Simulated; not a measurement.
A single-point run of the program (plane waves, PAW) on Mg2Si in the antifluorite structure, with the lines that name the functional removed. The cell was relaxed with r2SCAN and then strained (uniaxial +4.0 % along z, other directions held), with the atoms relaxed again with r2SCAN; k points keep the names of the unstrained zone.

```cif
data_structure
_symmetry_space_group_name_H-M 'P 1'
_symmetry_Int_Tables_number 1
_cell_length_a 4.5721
_cell_length_b 4.5721
_cell_length_c 4.4816
_cell_angle_alpha 60.653
_cell_angle_beta 60.653
_cell_angle_gamma 58.695
_cell_volume 66.19
loop_
_atom_site_label
_atom_site_type_symbol
_atom_site_fract_x
_atom_site_fract_y
_atom_site_fract_z
_atom_site_occupancy
Si1 Si 0.00000 0.00000 0.00000 1
Mg1 Mg 0.25000 0.25000 0.25000 1
Mg2 Mg 0.75000 0.75000 0.75000 1
```

```
Crystal: 3 atoms, lattice volume = 66.193 Å³
Basis set: ecut = 500 eV, 1721 PW (Γ)
Bands: 16, of which v1, the nominal top of the filled ones, is band 12 counted from 1 (11 counted from 0)
Symmetry: 16 space group operations
Space group: I4/mmm (ITA 139)
k-points: 59 of 512
preconditioner: auto → none  [insulator: Δε(μ)=0.248 eV  σ=0.020 eV  ℏωp=12.9 eV]
SCF converged after 6 iterations
Free energy (F): -4492.449564 eV
Fermi energy:    5.786199 eV
--- Per-component energies (eV) ---
  E_band       = -741.301905
  E_kinetic    = 188.952636
  E_local      = -3427.890894
  E_nonlocal   = 216.380718
  E_hartree    = 1245.325335
  E_xc         = -104.665500
  E_vxc        = -126.666097
  E_paw        = -1112.210600
  E_vpaw       = -89.568394
  E_vtau       = 6.840025
  E_ewald      = -1498.212411
  E_core_change = -0.128849
--- Stress (GPa, compression-positive) ---
       -0.773101       0.000000       0.000000
        0.000000      -0.773101       0.000000
        0.000000       0.000000      -4.733892
  P = ⅓ Tr σ = -2.0934 GPa (-20.934 kbar)
--- Band table (eV; the first three rows and the last of 59) ---
  k-point 0: bands = […, -38.4805, -38.4756, -3.8325, 5.4144, 5.6028, 5.6028, 7.7731, 8.2618, 8.2618, 8.4791]
  k-point 1: bands = […, -38.4812, -38.4760, -3.6894, 4.4070, 5.3118, 5.4596, 7.8719, 8.5511, 8.6674, 9.1502]
  k-point 2: bands = […, -38.4829, -38.4770, -3.2839, 2.7487, 4.9940, 5.2033, 7.4814, 8.7712, 8.8541, 10.7081]
  k-point 58: bands = […, -38.4796, -38.4724, -1.9103, 0.8794, 3.7032, 3.7032, 6.1474, 6.5264, 14.0525, 14.0525]
```

The file bands.tsv (bands near the Fermi energy, numbered from 0, rounded):
```tsv
# k_distance	band_7	band_8	band_9	band_10	band_11	band_12	band_13	band_14	band_15
# fermi_ev = 5.786199
# [0, 0, 0] at k_distance = 0.000000
# [0.5, 0, 0.5] at k_distance = 0.991363
# [0.625, 0.25, 0.625] at k_distance = 1.335188
# [0.375, 0.375, 0.75] at k_distance = 1.938443
# [0.5, 0.5, 0.5] at k_distance = 2.530062
# [0.5, 0.25, 0.75] at k_distance = 3.217713
# [0, 0.5, 0.5] at k_distance = 4.326091
# levels_relative_to = fermi_ev
0.000	-44.262	-9.619	-0.372	-0.183	-0.183	1.987	2.476	2.476	2.693
0.991	-44.260	-7.593	-4.596	-2.351	-2.250	0.183	0.329	7.681	8.180
1.335	-44.262	-7.634	-4.171	-3.720	-1.977	0.653	2.898	5.758	5.925
1.938	-44.259	-7.686	-4.463	-3.632	-1.750	0.943	3.320	6.060	6.085
2.530	-44.266	-8.185	-5.029	-1.112	-0.832	1.273	2.516	2.680	5.304
3.218	-44.259	-7.596	-4.035	-3.731	-2.879	2.801	3.571	3.970	4.200
4.326	-44.260	-7.593	-4.596	-2.351	-2.250	0.183	0.329	7.681	8.180
```
In order the rows are Γ, X, U, K, L, W, X.

Question: Which level of theory was used?
A. r2SCAN
B. LDA
C. DDH-PBE0
D. PBE

Answer: A. r2SCAN. The term E_vtau belongs to a meta-GGA, which reads the kinetic-energy density. There is no exchange loop, so no exact exchange. The r2SCAN gap is indirect, 0.37 eV (Γ to X), below the direct gap of 2.10 eV at L. The log narrows the family; the member has to be judged from the numbers.

Run as `dft run input.yaml --threads 2 --pin off --max-ram 29491MiB --backend cpu --events-out ev --progress --plain --runs-dir out`. It took 3.3 s on 2 threads of AMD EPYC 7R13 Processor (Zen 3) (shared host), load about 0.6 per core; peak host memory 0.71 GiB.

The values are computed, spin-unpolarised, and not measurements.
